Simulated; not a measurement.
SbSCl as a Janus 2H monolayer at its r2SCAN geometry, run in a PAW code at 4 levels of theory. The calculation is non-magnetic, and the structure need not be a phase that has been made.

The r2SCAN input:
```yaml
crystal:
  lattice:
    - [3.8034923503, 0.0, 0.0]
    - [-1.9017461752, 3.2939209985, 0.0]
    - [0.0, 0.0, 30.0391443184]
  atoms:
    - { symbol: Sb, position: [0.3333333333, 0.6666666667, 0.3038548562] }
    - { symbol: S, position: [0.6666666667, 0.3333333333, 0.3544885343] }
    - { symbol: Cl, position: [0.6666666667, 0.3333333333, 0.2404838102] }
  periodic: [true, true, false]
kpoints:
  mp_grid: { grid: [12, 12, 1] }
  band_path:
    path:
      - [0.0, 0.0, 0.0]
      - [0.5, 0.0, 0.0]
      - [0.3333333333, 0.3333333333, 0.0]
      - [-0.125, 0.25, 0.0]
      - [0.0, 0.5, 0.0]
      - [0.0, 0.25, 0.0]
    npoints: 1
hamiltonian:
  xc: r2scan
scf:
  occupations: { method: fixed }
  n_extra_bands: 4
output:
  forces: true
  stress: true
  eigenvalues: true
```

Main results, then, where recorded, the levels near the gap in eV from the Fermi energy (columns number the bands from 0), one row a point of the path (Γ, M, K, K–Γ (0.62), M, Γ–M (0.50)):
```
Crystal: 3 atoms, lattice volume = 376.343 Å³
Symmetry: 6 space group operations
Space group: P3m1 (ITA 156)
```
```
Basis set: ecut = 500 eV, 9415 PW (Γ)
Bands: 18, of which v1, the nominal top of the filled ones, is band 14 counted from 1 (13 counted from 0)
k-points: 19 of 144 (time reversal used)
Free energy (F): -8489.644055 eV
Fermi energy:    -6.989605 eV
--- Forces (eV/Å), atoms counted from 1 ---
  atom   1  Sb      0.00000      0.00000    -0.00034
  atom   2  S       0.00000      0.00000    -0.00286
  atom   3  Cl      0.00000      0.00000      0.00324
--- 2D stress c σ (N/m, compression-positive) ---
       -0.022064       0.000000       0.000000
        0.000000      -0.022064       0.000000
        0.000000       0.000000       0.000000
  P = ½ c Tr σ = -0.0221 N/m
```
```tsv
band_9	band_10	band_11	band_12	band_13	band_14	band_15	band_16
-1.795	-1.795	-1.100	-1.100	-0.534	2.642	3.071	3.071
-3.892	-2.981	-1.578	-1.346	-0.824	1.881	3.748	3.867
-3.750	-3.699	-2.517	-1.181	-0.362	2.074	4.513	4.706
-2.555	-2.549	-1.622	-1.382	0.037	2.621	3.206	3.950
-3.892	-2.981	-1.578	-1.346	-0.824	1.881	3.748	3.867
-2.812	-2.458	-1.599	-1.366	-0.172	2.220	3.673	3.972
```

The r2SCAN gap is indirect, 1.84 eV (K–Γ (0.62 of the way from K) to M), below the direct gap of 2.39 eV at Γ–M (0.50 of the way from Γ).

r2SCANh. Against the first input these blocks differ (the band path and keys that only write files left aside):
```yaml
kpoints:
  mp_grid: { grid: [6, 6, 1] }
hamiltonian:
  xc: r2scanh
```

```
Basis set: ecut = 500 eV, 9415 PW (Γ)
Bands: 18, of which v1, the nominal top of the filled ones, is band 14 counted from 1 (13 counted from 0)
k-points: 7 of 36 (time reversal used)
Exchange kernel: α = 0.1000, full range, Wigner–Seitz truncation, v(0) = 19315.8349 eV·Å³, q-mesh 6×6×1
hybrid outer 1: dexx = +4.967e-4 eV, tail = 8.78e-7 eV
hybrid outer 2: dexx = +6.743e-9 eV, tail = 1.03e-10 eV, Δε = 5.64e-4 eV, ΔF = 1.06e-3 eV/Å
Free energy (F): -8489.320011 eV
Fermi energy:    -7.361042 eV
--- Forces (eV/Å), atoms counted from 1 ---
  atom   1  Sb      0.00000      0.00000      0.04848
  atom   2  S       0.00000      0.00000    -0.11749
  atom   3  Cl      0.00000      0.00000      0.06900
--- 2D stress c σ (N/m, compression-positive) ---
       -0.274678       0.000000       0.000000
        0.000000      -0.274678       0.000000
        0.000000       0.000000       0.000000
  P = ½ c Tr σ = -0.2747 N/m
```
```tsv
band_9	band_10	band_11	band_12	band_13	band_14	band_15	band_16
-1.866	-1.866	-1.140	-1.140	-0.514	3.173	3.630	3.630
-4.056	-3.087	-1.650	-1.419	-0.837	2.394	4.324	4.467
-3.902	-3.860	-2.630	-1.250	-0.351	2.607	5.128	5.330
-2.667	-2.640	-1.704	-1.444	0.075	3.159	3.767	4.544
-4.056	-3.087	-1.650	-1.419	-0.837	2.394	4.324	4.467
-2.936	-2.545	-1.683	-1.426	-0.141	2.738	4.262	4.564
```

r2SCANh gives an indirect gap of 2.32 eV, from K–Γ (0.62 of the way from K) to M; the least direct gap is 2.88 eV at Γ–M (0.50 of the way from Γ). The mean stress, -0.3 N/m, is small, and the program warns that its thresholds are loose for a hybrid's stress.

HSE06+SOC. Against the first input these blocks differ (the band path and keys that only write files left aside):
```yaml
kpoints:
  mp_grid: { grid: [6, 6, 1] }
hamiltonian:
  xc: hse06
scf:
  occupations: { method: fixed }
  n_extra_bands: 8
magnetization:
  noncollinear: true
  spin_orbit: true
output:
  eigenvalues: true
```

```
Basis set: ecut = 420 eV, 7349 PW (Γ)
Bands: 36, of which v1, the nominal top of the filled ones, is band 28 counted from 1 (27 counted from 0)
k-points: 7 of 36 (time reversal used)
Exchange kernel: α = 0.2500, screened, ω = 0.2079 Å⁻¹, Wigner–Seitz truncation, v(0) = 1046.6210 eV·Å³, q-mesh 6×6×1
hybrid outer 1: dexx = +7.804e-3 eV, tail = 5.06e-5 eV
hybrid outer 2: dexx = +5.809e-7 eV, tail = 2.51e-8 eV, Δε = 4.15e-3 eV
Free energy (F): -8470.055174 eV
Fermi energy:    -7.332293 eV
```
```tsv
band_18	band_19	band_20	band_21	band_22	band_23	band_24	band_25	band_26	band_27	band_28	band_29	band_30	band_31	band_32	band_33
-1.980	-1.980	-1.851	-1.851	-1.240	-1.240	-1.122	-1.122	-0.545	-0.545	2.834	2.834	3.551	3.551	3.903	3.903
-4.191	-4.191	-3.149	-3.149	-1.718	-1.718	-1.488	-1.488	-0.876	-0.876	2.281	2.281	4.141	4.141	4.578	4.578
-4.117	-3.994	-3.977	-3.957	-2.761	-2.690	-1.322	-1.306	-0.420	-0.347	2.446	2.632	4.728	5.291	5.317	5.407
-2.855	-2.767	-2.683	-2.636	-1.777	-1.760	-1.506	-1.497	0.031	0.070	2.947	3.089	3.672	3.811	4.500	4.590
-4.191	-4.191	-3.149	-3.149	-1.718	-1.718	-1.488	-1.488	-0.876	-0.876	2.281	2.281	4.141	4.141	4.578	4.578
-3.081	-3.027	-2.598	-2.595	-1.751	-1.748	-1.484	-1.479	-0.184	-0.152	2.571	2.683	4.108	4.212	4.606	4.634
```

With HSE06+SOC the valence top lies at K–Γ (0.62 of the way from K) and the conduction bottom at M, 2.21 eV higher; the smallest vertical gap, at Γ–M (0.50 of the way from Γ), is 2.72 eV.

PBE0. Against the first input these blocks differ (the band path and keys that only write files left aside):
```yaml
kpoints:
  mp_grid: { grid: [6, 6, 1] }
hamiltonian:
  xc: pbe0
```

```
Basis set: ecut = 420 eV, 7349 PW (Γ)
Bands: 18, of which v1, the nominal top of the filled ones, is band 14 counted from 1 (13 counted from 0)
k-points: 7 of 36 (time reversal used)
Exchange kernel: α = 0.2500, full range, Wigner–Seitz truncation, v(0) = 19315.8349 eV·Å³, q-mesh 6×6×1
hybrid outer 1: dexx = +1.264e-2 eV, tail = 5.03e-5 eV
hybrid outer 2: dexx = +9.794e-7 eV, tail = 9.50e-9 eV, Δε = 2.82e-3 eV, ΔF = 6.98e-3 eV/Å
Free energy (F): -8471.851016 eV
Fermi energy:    -7.716818 eV
--- Forces (eV/Å), atoms counted from 1 ---
  atom   1  Sb      0.00000      0.00000      0.04108
  atom   2  S       0.00000      0.00000    -0.20268
  atom   3  Cl      0.00000      0.00000      0.16124
--- 2D stress c σ (N/m, compression-positive) ---
       -0.322549       0.000000       0.000000
        0.000000      -0.322549       0.000000
        0.000000       0.000000       0.000000
  P = ½ c Tr σ = -0.3225 N/m
```
```tsv
band_9	band_10	band_11	band_12	band_13	band_14	band_15	band_16
-1.930	-1.930	-1.167	-1.167	-0.536	3.737	4.351	4.351
-4.232	-3.165	-1.719	-1.498	-0.881	3.006	4.984	5.200
-4.052	-4.041	-2.749	-1.318	-0.375	3.266	5.828	6.040
-2.794	-2.710	-1.781	-1.503	0.082	3.814	4.449	5.218
-4.232	-3.165	-1.719	-1.498	-0.881	3.006	4.984	5.200
-3.071	-2.611	-1.765	-1.483	-0.145	3.363	4.997	5.225
```

With PBE0 the valence top lies at K–Γ (0.62 of the way from K) and the conduction bottom at M, 2.92 eV higher; the smallest vertical gap, at Γ–M (0.50 of the way from Γ), is 3.51 eV. The mean stress, -0.3 N/m, is small, and the program warns that its thresholds are loose for a hybrid's stress.

Small level splittings and stresses of the hybrids carry the error of their coarser meshes.

Totals of different functionals, or with and without spin-orbit coupling, can't be compared.

Only the levels marked +SOC include spin-orbit coupling.

The meshes of the hybrids are coarse, so their gaps aren't converged to the digits shown.

Time and hardware: 7 timed runs behind this (inputs of 3 atoms) took 5.5 s to 6.9 min of wall time each (median 36 s), on 4 threads of Intel Xeon 6975P-C (Granite Rapids). Among them: PBE band structure, 5.5 s; r2SCAN single point, 11 s; PBE relaxation, 33 s; r2SCAN relaxation, 36 s; PBE0 single point, 98 s; r2SCANh single point, 1.8 min. Launch command: `dft run input.yaml --threads 4 --pin off --max-ram 5529MiB --backend cpu --events-out ev --progress --plain --runs-dir out`. The times give a sense of scale, and aren't a controlled comparison. The hosts were shared, so the times are rough. The program was a development build.
